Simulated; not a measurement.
## Structure relaxation of BaLiGa

Level of theory: DFT PBE, scalar-relativistic, plane waves, PAW.

The start puts BaLiGa on the sites of a reported KZnP cell (P6_3/mmc, No. 194), with Ba in place of K, Li in place of Zn, Ga in place of P, at a guessed volume.

The final relaxation ran on this input, with the default PAW datasets:

```yaml
crystal:
  lattice:
    - [5.0830894904, 0.0, 0.0]
    - [-2.5415447452, 4.4020846284, 0.0]
    - [0.0, 0.0, 8.0877585456]
  atoms:
    - { symbol: Ba, position: [0.0, 0.0, 0.0] }
    - { symbol: Ba, position: [0.0, 0.0, 0.5] }
    - { symbol: Li, position: [0.3333333333, 0.6666666667, 0.75] }
    - { symbol: Li, position: [0.6666666667, 0.3333333333, 0.25] }
    - { symbol: Ga, position: [0.3333333333, 0.6666666667, 0.25] }
    - { symbol: Ga, position: [0.6666666667, 0.3333333333, 0.75] }
basis:
  ecutwfc: 420
kpoints:
  mp_grid: { grid: [12, 12, 6] }
hamiltonian:
  xc: pbe
scf:
  occupations: { method: gaussian, width: 0.1 }
output:
  forces: true
  stress: true
  eigenvalues: true
relax:
  adjacent_minimum: "off"
  f_tol: 0.01
  max_steps: 80
  cell: { stress_tol: 0.05 }
```

Launched as:

```bash
dft run input.yaml --threads 1 --pin off --max-ram 2560MiB --backend cpu --events-out ev --progress --plain --runs-dir out
```

The run took 45 s on 1 thread of AMD EPYC 9R45 96-Core Processor (Zen 5), with other jobs on the host, peak memory 0.72 GiB.

The program printed at the end:

```
SCF converged after 7 iterations
Free energy (F): -19875.612677 eV
Harris-Foulkes:  -19875.612677 eV  (|F-HF|=3.64e-12)
Internal energy: -19875.588760 eV  (E = F + TS)
E sigma→0 (E₀):  -19875.600719 eV
Entropy (-TS):   -0.023918 eV (-3.986 meV/atom)
Fermi energy:    6.268643 eV
--- Per-component energies (eV) ---
  E_band       = -446.145165
  E_kinetic    = 608.496650
  E_local      = -5390.364759  (includes V_loc(G=0)·N_el)
  E_nonlocal   = 890.539743
  E_hartree    = 2381.863246
  E_xc         = -494.010219
  E_vxc        = -412.156727  (∫ρ·V_xc dr)
  E_paw        = -14463.770593  (= ΣΔE_a)
  E_vpaw       = -906.386326  (= ΣTr[D̂ρ^β])
  E_aug_tail   = -0.000227  (compensation charges beyond the density's cutoff)
  E_ewald      = -3408.342602
  E_smearing   = -0.023918  (= −TS)
  E_closure    = 0.000000  (closes the sum)
  Σ components = -19875.612677   (vs F -19875.612677, Δ=0.00e0)
--- Forces (eV/Å), atoms counted from 1 ---
  atom   1  Ba     0.00000000     0.00000000     0.00000000
  atom   2  Ba     0.00000000     0.00000000     0.00000000
  atom   3  Li     0.00000000     0.00000000     0.00000000
  atom   4  Li     0.00000000     0.00000000     0.00000000
  atom   5  Ga     0.00000000     0.00000000     0.00000000
  atom   6  Ga     0.00000000     0.00000000     0.00000000
  max |Σ_I F_I| component: 0.00e0 eV/Å
--- Stress (GPa, compression-positive) ---
        0.003467       0.000000       0.000000
        0.000000       0.003467       0.000000
        0.000000       0.000000      -0.007578
  P = ⅓ Tr σ = -0.0002 GPa (-0.002 kbar)
--- Relaxed structure (4 steps of the walk, 4 accepted, 1 SCFs on fresh bases) ---
  F+E_penalty+E_count = -19875.61267736 eV   max|allowed force component| = 1.850e-17 eV/Å   (the final SCF, on the basis selected at the relaxed cell)
  cell:  # Å, volume = 178.1586 Å³
    - [5.141519, 0.0, 0.0]
    - [-2.570759, 4.452686, 0.0]
    - [0.0, 0.0, 7.782038]
  atoms:
    - { symbol: Ba, position: [0.000000, 0.000000, 0.000000] }
    - { symbol: Ba, position: [0.000000, 0.000000, 0.5] }
    - { symbol: Li, position: [0.333333, 0.666667, 0.75] }
    - { symbol: Li, position: [0.666667, 0.333333, 0.25] }
    - { symbol: Ga, position: [0.333333, 0.666667, 0.25] }
    - { symbol: Ga, position: [0.666667, 0.333333, 0.75] }
```

Total energies depend on the potentials used, so only differences within one code and one set of settings carry meaning.

The result has space group P6_3/mmc (No. 194). Ba has 6 Ga at 3.55 Å, 6 Li at 3.55 Å and 2 Ba at 3.89 Å; around Li lie 3 Ga at 2.97 Å, 6 Ba at 3.55 Å and 2 Ga at 3.89 Å; Ga is coordinated by 3 Li at 2.97 Å, 6 Ba at 3.55 Å and 2 Li at 3.89 Å.

Against the elements it lies at -0.18 eV/atom. The zero of energy is the elements' standard structures at the same level; no fitted shifts are applied.

The k mesh leaves about 4 meV/atom of noise in metals.

Symmetry constrained the relaxation, so the result can be a saddle point.